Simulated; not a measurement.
**LaNi2Si2 (ThCr2Si2 type): response to moved atoms and strain**

How does LaNi2Si2 (ThCr2Si2 type) push back when it is distorted? Each run changes the relaxed cell in one way.

Program: an electronic-structure code. Level of theory: DFT PBE, scalar-relativistic, plane waves, PAW. These are calculated values, not measurements.

**1. The starting structure**

The structure is tetragonal, space group I4/mmm (No. 139). The conventional cell has a = 4.119 Å, b = 4.119 Å, c = 9.690 Å, α = 90.00°, β = 90.00°, γ = 90.00°. La (site symmetry 4/mmm) has 8 Ni at 3.18 Å and 10 Si at 3.18 to 3.56 Å as nearest neighbours. Ni (site symmetry -4m2) is surrounded by 4 Si at 2.35 Å. Si (site symmetry 4mm) is surrounded by 4 Ni at 2.35 Å and 1 Si at 2.58 Å and 4 La at 3.18 Å.

Structure file:

```xyz
5
Lattice="-2.0595 2.0595 4.8452 2.0595 -2.0595 4.8452 2.0595 2.0595 -4.8452" Properties=species:S:1:pos:R:3 pbc="T T T"
La    0.0000    0.0000    0.0000
Ni    0.0000    2.0595    2.4226
Ni    2.0595    0.0000    2.4226
Si    0.0000    0.0000    3.5574
Si    0.0000    0.0000    6.1330
```

An earlier run at PBE left this cell at 16.441 Å³/atom and 0.02 GPa (10×10×10 mesh).

The changes: atom 5 (Si) moved 0.02 Å along y; atom 1 (La) moved 0.05 Å along y; strain e5 = +0.02, atoms carried along; strain e1 = +0.03, atoms carried along; all atoms moved at random (σ = 0.15 Å), cell strained at random (1 %); all atoms moved at random (σ = 0.1 Å), cell strained at random (1 %).

**2. Atom 5 (Si) moved 0.02 Å along y**

Input file input.yaml:

```yaml
crystal:
  lattice:
    - [-2.0595336097, 2.0595336097, 4.8452063868]
    - [2.0595336097, -2.0595336097, 4.8452063868]
    - [2.0595336097, 2.0595336097, -4.8452063868]
  atoms:
    - { symbol: La, position: [0.0, 0.0, 0.0] }
    - { symbol: Ni, position: [0.75, 0.25, 0.5], spin: 0.05 }
    - { symbol: Ni, position: [0.25, 0.75, 0.5], spin: 0.05 }
    - { symbol: Si, position: [0.3671033456, 0.3671033456, 0.0] }
    - { symbol: Si, position: [0.6377521226, 0.6328966544, 0.0048554682] }
basis:
  ecutwfc: 420
  ecutrho_ratio: 4
kpoints:
  mp_grid: { grid: [10, 10, 10] }
hamiltonian:
  xc: pbe
scf:
  occupations: { method: gaussian, width: 0.05 }
  lower_state_search: "off"
output:
  forces: true
  stress: true
  eigenvalues: true
  populations: true
  write_density: true
  write_potential: true
  elf: true
  volumetric_format: npy
magnetization:
  spin_polarized: true
checkpoint:
  read: start.run
  write: ck
  compress: false
  write_wavefunctions: false
  write_every: 100000
```

start.run holds the converged state of the cell before the atoms were moved.

On the command line:

```
$ dft run input.yaml --threads 4 --pin off --max-ram 8192MiB --backend cpu --events-out ev --progress --plain --runs-dir out
```

Log, shortened:

```text
Warning: checkpoint.read: the run can stay near the saved state's solution: 1 site(s) moved relative to the saved geometry (max |Δs| = 4.855e-3 fractional); the SCF starts from the saved state under `checkpoint.density_extrapolation: transplant`, in force with no word given. A run without [...]
Warning: checkpoint.read: basis.fft_grid_basis: the saved state records [[1, 0, 1], [0, 1, 1], [0, 0, 1]]; without it this run's FFT boxes would lie on [[1, 0, 0], [0, 1, 0], [0, 0, 1]]; this run lays them on the saved basis, on which the saved density and orbitals are stored
Warning: RAYON_NUM_THREADS=4 ignored (pool sized by the plan → 4); use --threads N
La: projections on atomic orbitals take those of the free atom [Kr 4d10] 4f0 5s2 5p6 5d1 6s2, of charge +0.00 (hamiltonian.pseudopotentials.projection_atoms); the dataset's partial waves leave at most 1.9e-5 of an orbital's norm unspanned inside its sphere
[...]
Pseudopotentials: kind: paw
Pseudopotential: La, paw, valence charge 11, recommended cutoff 420 eV (normal), La.paw
Pseudopotential: Ni, paw, valence charge 18, recommended cutoff 420 eV (normal), Ni.paw
Pseudopotential: Si, paw, valence charge 4, recommended cutoff 420 eV (normal), Si.paw
Functional definition: PBE
[...]
Crystal: 5 atoms, lattice volume = 82.207 Å³
Basis set: ecut = 420 eV, 1629 PW (Γ), FFT grids on a1+a3, a2+a3, a3, exchange–correlation on 60×60×80 points (8 copies of the dense FFT grid, shifted against one another)
Bands: 34, of which v1, the nominal top of the filled ones, is band 28 counted from 1 (27 counted from 0)
Symmetry: 2 space group operations
Space group: Cm (ITA 8), of the structure as read, at distance tolerance 4.3e-5 Å
Magnetic group: BNS 8.32 (UNI 39), of the structure as read, at distance tolerance 4.3e-5 Å
k-points: 282 of 1000 (time reversal used)
[...]
SCF iter   8: F=-19205.043913 eV  HF=-19205.043913 eV  |F-HF|=9.30e-9  |Δ(HF+E_count)|=   1.48e-8  Δρ=2.25e-6 (↑2.25e-6 ↓2.25e-6)  dr2=1.43e-8  dr2_m=7.58e-15  M=0.000 μB ∫|m|=0.000 μB  ethr=1.82e-10  ⟨swp⟩=8.4  Hψ=123084  notcnv=0
WARN: the starting moments were not kept: the SCF closed with an absolute magnetisation of 1.2e-7 μB, where they sum to 0.1 μB in size (2 sites). That is at most 0.1 of that sum. Measured as dr2_m measures the in/out step, that magnetisation stands 1.2e-14 eV from none, at or under the [...]
SCF converged after 8 iterations
Magnetization: 0.0000 μB (27.5000 up, 27.5000 down)
Absolute magnetization: 0.0000 μB (∫|ρ↑−ρ↓|, with the PAW one-centre terms)
Spin contamination: 0.0000 ħ² per cell (⟨S²⟩ above its minimum at these occupations)
Per-site moments (μB) at R_I (Å): [(2.0290658100506624e-9, 1.3083382379509967), (5.639619868741602e-8, 0.9699807279802751), (2.8567155116429784e-8, 0.9627631975690051), (1.4832379722888218e-9, 0.9699807279802751), (-1.656404072451753e-9, 0.9627631975690051)]
Free energy (F): -19205.043913 eV
[...]
E sigma→0 (E₀):  -19205.041197 eV
Entropy (-TS):   -0.005432 eV (-1.086 meV/atom)
Fermi energy:    13.092971 eV
[...]
--- Forces (eV/Å), atoms counted from 1 ---
  atom   1  La     0.00000000     0.05196273    -0.00082301
  atom   2  Ni     0.00000000     0.00200806    -0.00032381
  atom   3  Ni     0.00000000     0.10303861     0.00315702
  atom   4  Si     0.00000000     0.01624470    -0.00036085
  atom   5  Si     0.00000000    -0.17325755    -0.00164973
[...]
--- Stress (GPa, compression-positive) ---
        0.029926       0.000000       0.000000
        0.000000       0.042779       0.077397
        0.000000       0.077395       0.008654
  P = ⅓ Tr σ = 0.0271 GPa (0.271 kbar)
--- Band table (eV; the first three rows and the last of 564) ---
[...]
--- Löwdin populations: 5 sites ---
  site symbol       q [e]    m [muB]
     0     La     10.9921     0.0000
     1     Ni     17.4640     0.0000
     2     Ni     17.4640     0.0000
     3     Si      4.3161     0.0000
     4     Si      4.3160    -0.0000
  spilling = 0.008142 (of n_electrons = 55.000000)
```

Wall time 63 s (4 threads of Arm Neoverse V1, shared host); peak memory 1.3 GiB.

In short: volume 16.441 Å³/atom, pressure 0.03 GPa, a metal on this mesh, no moment left.

Forces on the atoms, as numbers:

| atom | x (eV/Å) | y (eV/Å) | z (eV/Å) |
| --- | --- | --- | --- |
| La1 | 0.000 | 0.052 | -0.001 |
| Ni3 | 0.000 | 0.103 | 0.003 |
| Si4 | 0.000 | 0.016 | 0.000 |
| Si5 | 0.000 | -0.173 | -0.002 |

The maps below are laid out on this run's own conventional cell (a, b, c = 10.530, 4.119, 4.119 Å).

Density in a lattice plane of the grid's cell (edges 10.53 and 4.12 Å, at 0.000 of the third edge), which holds La and Ni and Si.

Ten even steps from ' ' (0.07 e/Å³) to '@' (50.36 e/Å³):
```
            ....                                
          ::@@::                                
          ....                                  
                                                
                                    ....        
                                  ::@@::        
                                  ....          
                                                
```
Columns run along the first of these edges and rows up along the second, over one cell in 24 and 8 even steps from the bottom left corner. Atoms in the plane (fractional): La at (0.00, 0.00), Ni at (0.25, 0.75), Ni at (0.75, 0.25), Si at (0.37, 0.37), Si at (0.63, 0.63).

ELF in the same plane.

Values, 6 rows by 12 columns:
```
0.79 0.30 0.19 0.49 0.21 0.39 0.25 0.67 0.68 0.50 0.06 0.82
0.21 0.25 0.21 0.49 0.29 0.69 0.62 0.45 0.23 0.50 0.13 0.28
0.11 0.26 0.19 0.21 0.68 0.44 0.79 0.43 0.67 0.22 0.19 0.25
0.21 0.27 0.13 0.49 0.24 0.44 0.63 0.69 0.30 0.49 0.21 0.25
0.79 0.82 0.06 0.50 0.67 0.68 0.26 0.40 0.21 0.49 0.19 0.30
0.03 0.81 0.13 0.20 0.28 0.39 0.11 0.38 0.27 0.20 0.13 0.81
```
Columns run along the first of these edges and rows up along the second, over one cell in 12 and 6 even steps from the bottom left corner. Atoms in the plane (fractional): La at (0.00, 0.00), Ni at (0.25, 0.75), Ni at (0.75, 0.25), Si at (0.37, 0.37), Si at (0.63, 0.63).

Both are smooth fields of the valence electrons: close to the nuclei they are not physical.

The highest ELF values outside the cores: 0.80 on the Si–Si line, 1.1 Å from Si; 0.76 beside Si, off the lines to its neighbours, 0.9 Å from Si; 0.75 on the Si–Ni line, 0.9 Å from Si.

**3. Atom 1 (La) moved 0.05 Å along y**

Edit input.yaml of step 2 so:

```diff
@@ -6,3 +6,3 @@
   atoms:
-    - { symbol: La, position: [0.0, 0.0, 0.0] }
+    - { symbol: La, position: [0.0121386706, 0.0, 0.0121386706] }
     - { symbol: Ni, position: [0.75, 0.25, 0.5], spin: 0.05 }
@@ -10,3 +10,3 @@
     - { symbol: Si, position: [0.3671033456, 0.3671033456, 0.0] }
-    - { symbol: Si, position: [0.6377521226, 0.6328966544, 0.0048554682] }
+    - { symbol: Si, position: [0.6328966544, 0.6328966544, 0.0] }
 basis:
@@ -26,6 +26,2 @@
   populations: true
-  write_density: true
-  write_potential: true
-  elf: true
-  volumetric_format: npy
 magnetization:
```

start.run holds the converged state of the cell before the atoms were moved.

On the command line:

```
$ dft run input.yaml --threads 4 --pin off --max-ram 8192MiB --backend cpu --events-out ev --progress --plain --runs-dir out
```

Log, shortened:

```text
Warning: checkpoint.read: the run can stay near the saved state's solution: 1 site(s) moved relative to the saved geometry (max |Δs| = 1.214e-2 fractional); the SCF starts from the saved state under `checkpoint.density_extrapolation: transplant`, in force with no word given. A run without [...]
Warning: checkpoint.read: basis.fft_grid_basis: the saved state records [[1, 0, 1], [0, 1, 1], [0, 0, 1]]; without it this run's FFT boxes would lie on [[1, 0, 0], [0, 1, 0], [0, 0, 1]]; this run lays them on the saved basis, on which the saved density and orbitals are stored
Warning: RAYON_NUM_THREADS=4 ignored (pool sized by the plan → 4); use --threads N
La: projections on atomic orbitals take those of the free atom [Kr 4d10] 4f0 5s2 5p6 5d1 6s2, of charge +0.00 (hamiltonian.pseudopotentials.projection_atoms); the dataset's partial waves leave at most 1.9e-5 of an orbital's norm unspanned inside its sphere
[...]
[... 5 set-up lines as earlier in the session ...]
[...]
Crystal: 5 atoms, lattice volume = 82.207 Å³
[...]
WARN: the starting moments were not kept: the SCF closed with an absolute magnetisation of 8.3e-8 μB, where they sum to 0.1 μB in size (2 sites). That is at most 0.1 of that sum. Measured as dr2_m measures the in/out step, that magnetisation stands 5.1e-15 eV from none, at or under the [...]
Magnetization: -0.0000 μB (27.5000 up, 27.5000 down)
Absolute magnetization: 0.0000 μB (∫|ρ↑−ρ↓|, with the PAW one-centre terms)
Spin contamination: 0.0000 ħ² per cell (⟨S²⟩ above its minimum at these occupations)
Per-site moments (μB) at R_I (Å): [(-3.1429643083783757e-9, 1.2983748958704648), (-2.972338908439921e-8, 0.9699807279802751), (-2.9723389063200995e-8, 0.9699807279802751), (-9.848598983161186e-10, 0.9699807279802751), (-9.848597645340146e-10, 0.9699807279802751)]
Free energy (F): -19205.037061 eV
[...]
E sigma→0 (E₀):  -19205.034346 eV
Entropy (-TS):   -0.005430 eV (-1.086 meV/atom)
Fermi energy:    13.093450 eV
[...]
--- Forces (eV/Å), atoms counted from 1 ---
  atom   1  La     0.00000000    -0.34315158     0.00000000
  atom   2  Ni     0.00000000     0.04165162     0.00074016
  atom   3  Ni     0.00000000     0.04165162    -0.00074016
  atom   4  Si     0.00000000     0.12993095    -0.00805048
  atom   5  Si     0.00000000     0.12993095     0.00805048
[...]
--- Stress (GPa, compression-positive) ---
        0.104794       0.000000       0.000000
        0.000000       0.045425       0.000000
        0.000000       0.000000       0.055275
  P = ⅓ Tr σ = 0.0685 GPa (0.685 kbar)
--- Band table (eV; the first three rows and the last of 342) ---
[...]
--- Löwdin populations: 5 sites ---
  site symbol       q [e]    m [muB]
     0     La     10.9930    -0.0000
     1     Ni     17.4639    -0.0000
     2     Ni     17.4639    -0.0000
     3     Si      4.3157    -0.0000
     4     Si      4.3157    -0.0000
  spilling = 0.008142 (of n_electrons = 55.000000)
```

Wall time 33 s (4 threads of Arm Neoverse V1, shared host); peak memory 0.93 GiB.

Result: volume 16.441 Å³/atom, pressure 0.07 GPa, no gap, no moment left.

Forces on the atoms, as numbers:

```csv
atom,x (eV/Å),y (eV/Å),z (eV/Å)
La1,0.000,-0.343,0.000
Ni2,0.000,0.042,0.001
Ni3,0.000,0.042,-0.001
Si4,0.000,0.130,-0.008
Si5,0.000,0.130,0.008
```

**4. Strain e5 = +0.02, atoms carried along**

Input file input.yaml:

```yaml
crystal:
  lattice:
    - [-2.0110815458, 2.0595336097, 4.8246110507]
    - [2.1079856736, -2.0595336097, 4.8658017229]
    - [2.0110815458, 2.0595336097, -4.8246110507]
  atoms:
    - { symbol: La, position: [0.0, 0.0, 0.0] }
    - { symbol: Ni, position: [0.75, 0.25, 0.5], spin: 0.05 }
    - { symbol: Ni, position: [0.25, 0.75, 0.5], spin: 0.05 }
    - { symbol: Si, position: [0.3671033456, 0.3671033456, 0.0] }
    - { symbol: Si, position: [0.6328966544, 0.6328966544, 0.0] }
basis:
  ecutwfc: 420
  ecutrho_ratio: 4
kpoints:
  mp_grid: { grid: [10, 10, 10] }
hamiltonian:
  xc: pbe
scf:
  occupations: { method: gaussian, width: 0.05 }
output:
  forces: true
  stress: true
  eigenvalues: true
  populations: true
magnetization:
  spin_polarized: true
```

On the command line:

```
$ dft run input.yaml --threads 4 --pin off --max-ram 8192MiB --backend cpu --events-out ev --progress --plain --runs-dir out
```

Log, shortened:

```text
Warning: RAYON_NUM_THREADS=4 ignored (pool sized by the plan → 4); use --threads N
La: projections on atomic orbitals take those of the free atom [Kr 4d10] 4f0 5s2 5p6 5d1 6s2, of charge +0.00 (hamiltonian.pseudopotentials.projection_atoms); the dataset's partial waves leave at most 1.9e-5 of an orbital's norm unspanned inside its sphere
[...]
[... 5 set-up lines as earlier in the session ...]
[...]
Crystal: 5 atoms, lattice volume = 82.199 Å³
Basis set: ecut = 420 eV, 1629 PW (Γ), exchange–correlation on 80×80×80 points (8 copies of the dense FFT grid, shifted against one another)
Bands: 34, of which v1, the nominal top of the filled ones, is band 28 counted from 1 (27 counted from 0)
Symmetry: 4 space group operations
[...]
WARN: the starting moments were not kept: the SCF closed with an absolute magnetisation of 2.0e-6 μB, where they sum to 0.1 μB in size (2 sites). That is at most 0.1 of that sum. Measured as dr2_m measures the in/out step, that magnetisation stands 7.2e-13 eV from none, at or under the [...]
Free energy (F): -19205.036272 eV
[...]
E sigma→0 (E₀):  -19205.033582 eV
Entropy (-TS):   -0.005381 eV (-1.076 meV/atom)
Fermi energy:    13.095429 eV
[...]
--- Forces (eV/Å), atoms counted from 1 ---
  atom   1  La     0.00000000     0.00000000     0.00000000
  atom   2  Ni    -0.08415058     0.00000000     0.00313869
  atom   3  Ni     0.08415058    -0.00000000    -0.00313869
  atom   4  Si    -0.03977828    -0.00000000     0.00269775
  atom   5  Si     0.03977828     0.00000000    -0.00269775
[...]
--- Stress (GPa, compression-positive) ---
        0.121788       0.000000      -1.824860
        0.000000       0.063910      -0.000000
       -1.824860      -0.000000       0.021356
  P = ⅓ Tr σ = 0.0690 GPa (0.690 kbar)
--- Band table (eV; the first three rows and the last of 564) ---
[...]
--- Löwdin populations: 5 sites ---
  site symbol       q [e]    m [muB]
     0     La     10.9926     0.0000
     1     Ni     17.4641     0.0000
     2     Ni     17.4641     0.0000
     3     Si      4.3157     0.0000
     4     Si      4.3157     0.0000
  spilling = 0.008141 (of n_electrons = 55.000000)
```

It took 53 s on 4 threads of Arm Neoverse V1, shared host; peak memory 1.3 GiB.

Result: volume 16.440 Å³/atom, pressure 0.07 GPa, metallic, no moment left.

Forces on the atoms, as numbers:

```csv
atom,x (eV/Å),y (eV/Å),z (eV/Å)
Ni2,-0.084,0.000,0.003
Ni3,0.084,0.000,-0.003
Si4,-0.040,0.000,0.003
Si5,0.040,0.000,-0.003
```

**5. Strain e1 = +0.03, atoms carried along**

Edit input.yaml of step 4 so:

```diff
@@ -2,5 +2,5 @@
   lattice:
-    - [-2.0110815458, 2.0595336097, 4.8246110507]
-    - [2.1079856736, -2.0595336097, 4.8658017229]
-    - [2.0110815458, 2.0595336097, -4.8246110507]
+    - [-2.121319618, 2.0595336097, 4.8452063868]
+    - [2.121319618, -2.0595336097, 4.8452063868]
+    - [2.121319618, 2.0595336097, -4.8452063868]
   atoms:
```

On the command line:

```
$ dft run input.yaml --threads 4 --pin off --max-ram 8192MiB --backend cpu --events-out ev --progress --plain --runs-dir out
```

Log, shortened:

```text
Warning: RAYON_NUM_THREADS=4 ignored (pool sized by the plan → 4); use --threads N
La: projections on atomic orbitals take those of the free atom [Kr 4d10] 4f0 5s2 5p6 5d1 6s2, of charge +0.00 (hamiltonian.pseudopotentials.projection_atoms); the dataset's partial waves leave at most 1.9e-5 of an orbital's norm unspanned inside its sphere
[...]
[... 5 set-up lines as earlier in the session ...]
[...]
Crystal: 5 atoms, lattice volume = 84.673 Å³
Basis set: ecut = 420 eV, 1649 PW (Γ), exchange–correlation on 80×80×80 points (8 copies of the dense FFT grid, shifted against one another)
Bands: 34, of which v1, the nominal top of the filled ones, is band 28 counted from 1 (27 counted from 0)
Symmetry: 8 space group operations
[...]
WARN: the starting moments were not kept: the SCF closed with an absolute magnetisation of 3.5e-6 μB, where they sum to 0.1 μB in size (2 sites). That is at most 0.1 of that sum. Measured as dr2_m measures the in/out step, that magnetisation stands 7.1e-12 eV from none, at or under the [...]
Free energy (F): -19204.997351 eV
[...]
E sigma→0 (E₀):  -19204.994282 eV
Entropy (-TS):   -0.006139 eV (-1.228 meV/atom)
Fermi energy:    12.635961 eV
[...]
--- Forces (eV/Å), atoms counted from 1 ---
  atom   1  La     0.00000000     0.00000000    -0.00000000
  atom   2  Ni     0.00000000     0.00000000    -0.07937704
  atom   3  Ni     0.00000000    -0.00000000     0.07937704
  atom   4  Si     0.00000000    -0.00000000    -0.10126618
  atom   5  Si     0.00000000     0.00000000     0.10126618
[...]
--- Stress (GPa, compression-positive) ---
       -6.078876       0.000000       0.000000
        0.000000      -1.782676      -0.000000
        0.000000      -0.000000      -2.586481
  P = ⅓ Tr σ = -3.4827 GPa (-34.827 kbar)
--- Band table (eV; the first three rows and the last of 342) ---
[...]
--- Löwdin populations: 5 sites ---
  site symbol       q [e]    m [muB]
     0     La     10.9471     0.0000
     1     Ni     17.4678     0.0000
     2     Ni     17.4678     0.0000
     3     Si      4.3364     0.0000
     4     Si      4.3364     0.0000
  spilling = 0.008081 (of n_electrons = 55.000000)
```

Wall time 33 s (4 threads of Arm Neoverse V1, shared host); peak memory 0.97 GiB.

This gives: volume 16.935 Å³/atom, pressure -3.48 GPa, a metal on this mesh, no moment left.

Forces on the atoms, as numbers:

```csv
atom,x (eV/Å),y (eV/Å),z (eV/Å)
Ni2,0.000,0.000,-0.079
Ni3,0.000,0.000,0.079
Si4,0.000,0.000,-0.101
Si5,0.000,0.000,0.101
```

[end of part 1 of 2]
